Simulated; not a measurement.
input.yaml

```yaml
crystal:
  lattice:
    - [-1.4627399293, 1.4627399293, 1.4627399293]
    - [1.4627399293, -1.4627399293, 1.4627399293]
    - [1.4627399293, 1.4627399293, -1.4627399293]
  atoms:
    - { symbol: P, position: [0.0, 0.0, 0.0] }
hamiltonian:
  xc: pbe
  pseudopotentials:
    kind: paw
    paw:
      P: "pseudopotentials/P.paw"
basis:
  ecutwfc: 420
  fft_grid_basis: typed
kpoints:
  mp_grid: { grid: [16, 16, 16], shift: [0, 0, 0] }
magnetization:
  spin_polarized: false
scf:
  occupations: { method: fermi_dirac, width: 0.1 }
  lower_state_search: "off"
output:
  stress: true
```

Output

```
Engine: dft, x86_64-unknown-linux-gnu
Pseudopotentials: kind: paw
Pseudopotential: P, paw, valence charge 5, recommended cutoff 420 eV (normal) 
Functional definition: PBE
  parameter kappa = 0.804
  parameter beta = 0.06672455060314922
  exchange = pbe_x(kappa = kappa, mu = beta*pi^2/3)
  correlation = pbe_c(beta = beta)
Crystal: 1 atoms, lattice volume = 12.519 Å³
Basis set: ecut = 420 eV, 225 PW (Γ)
Bands: 7, of which v1, the nominal top of the filled ones, is band 3 counted from 1 (2 counted from 0)
Symmetry: 48 space group operations
Space group: Im-3m (ITA 229), of the structure as read, at distance tolerance 2.3e-5 Å
k-points: 145 of 4096
Non-local potential: P, projectors of the file, l = 0: 2, l = 1: 2, l = 2: 2
PAW form: soft (Blöchl's): semilocal exchange-correlation on the pseudo side does not see the compensation charge
PAW one-centre angular grid: P, 110 points (default); XC on 64 Gauss nodes
Initial density: superposition of atomic densities (neutral atoms: chi_scale 0, normalization atom), corrected by the library's trained network
Initial wavefunctions: pseudopotential atomic-orbital guess
Functional: x = pbe(κ = 0.804, μ = 0.2195149727645171), c = pbe(β = 0.06672455060314922)
SCF iter   1: F=—  HF=-754.924157 eV  |F-HF|=—  |Δ(HF+E_count)|=         —  Δρ=3.47e-3  dr2=6.74e-4  ethr=1.77e-3  ⟨swp⟩=6.1  Hψ=9529  notcnv=0
SCF iter   2: F=—  HF=-754.924341 eV  |F-HF|=—  |Δ(HF+E_count)|=   1.83e-4  Δρ=1.74e-3  dr2=1.59e-4  ethr=1.35e-5  ⟨swp⟩=1.5  Hψ=2255  notcnv=0
SCF iter   3: F=—  HF=-754.924408 eV  |F-HF|=—  |Δ(HF+E_count)|=   6.74e-5  Δρ=1.46e-4  dr2=2.05e-6  ethr=3.17e-6  ⟨swp⟩=1.0  Hψ=983  notcnv=0
SCF iter   4: F=—  HF=-754.924407 eV  |F-HF|=—  |Δ(HF+E_count)|=   6.11e-7  Δρ=3.42e-5  dr2=1.34e-7  ethr=4.10e-8  ⟨swp⟩=2.0  Hψ=1333  notcnv=0
iter 5 did not close the SCF: its close was put off for the readings that it lacked (scf_convergence_deferred on its scf_iter line)
SCF iter   5: F=-754.924407 eV  HF=-754.924407 eV  |F-HF|=5.62e-11  |Δ(HF+E_count)|=   5.92e-8  Δρ=1.12e-6  dr2=5.75e-11  ethr=2.68e-9  ⟨swp⟩=2.0  Hψ=1353  notcnv=0
SCF iter   6: F=-754.924407 eV  HF=-754.924407 eV  |F-HF|=6.82e-13  |Δ(HF+E_count)|=  6.68e-11  Δρ=1.76e-7  dr2=2.66e-12  ethr=1.15e-12  ⟨swp⟩=1.0  Hψ=2824  notcnv=0
SCF 1 converged in 6 iterations: F = -754.924407 eV  dr2 = 2.66e-12
SCF converged after 6 iterations
Free energy (F): -754.924407 eV
Harris-Foulkes:  -754.924407 eV  (|F-HF|=6.82e-13)
Internal energy: -754.907933 eV  (E = F + TS)
E sigma→0 (E₀):  -754.916170 eV
Entropy (-TS):   -0.016475 eV (-16.475 meV/atom)
Fermi energy:    13.589381 eV
--- Per-component energies (eV) ---
  E_band       = 32.869391
  E_kinetic    = 73.142612
  E_local      = -7.567151  (includes V_loc(G=0)·N_el)
  E_nonlocal   = 33.508389
  E_hartree    = 1.941280
  E_xc         = -62.794559
  E_vxc        = -62.645045  (∫ρ·V_xc dr)
  E_paw        = -569.227926  (= ΣΔE_a)
  E_vpaw       = -7.451980  (= ΣTr[D̂ρ^β])
  E_aug_tail   = 0.000003  (compensation charges beyond the density's cutoff)
  E_ewald      = -223.910581
  E_smearing   = -0.016475  (= −TS)
  E_closure    = 0.000000  (closes the sum)
  Σ components = -754.924407   (vs F -754.924407, Δ=0.00e0)
--- Stress (GPa, compression-positive) ---
       15.846977       0.000000       0.000000
       -0.000000      15.846977       0.000000
       -0.000000       0.000000      15.846977
  P = ⅓ Tr σ = 15.8470 GPa (158.470 kbar)
```

Command:

```sh
dft run input.yaml --threads 1 --pin off --max-ram 3584MiB --backend cpu --events-out ev --progress --plain --runs-dir out
```

On 1 thread of Intel(R) Xeon(R) Platinum 8259CL CPU @ 2.50GHz (Skylake/Cascade Lake) (shared host) this took about 1.9 s of wall time and 1.7 s of CPU time.
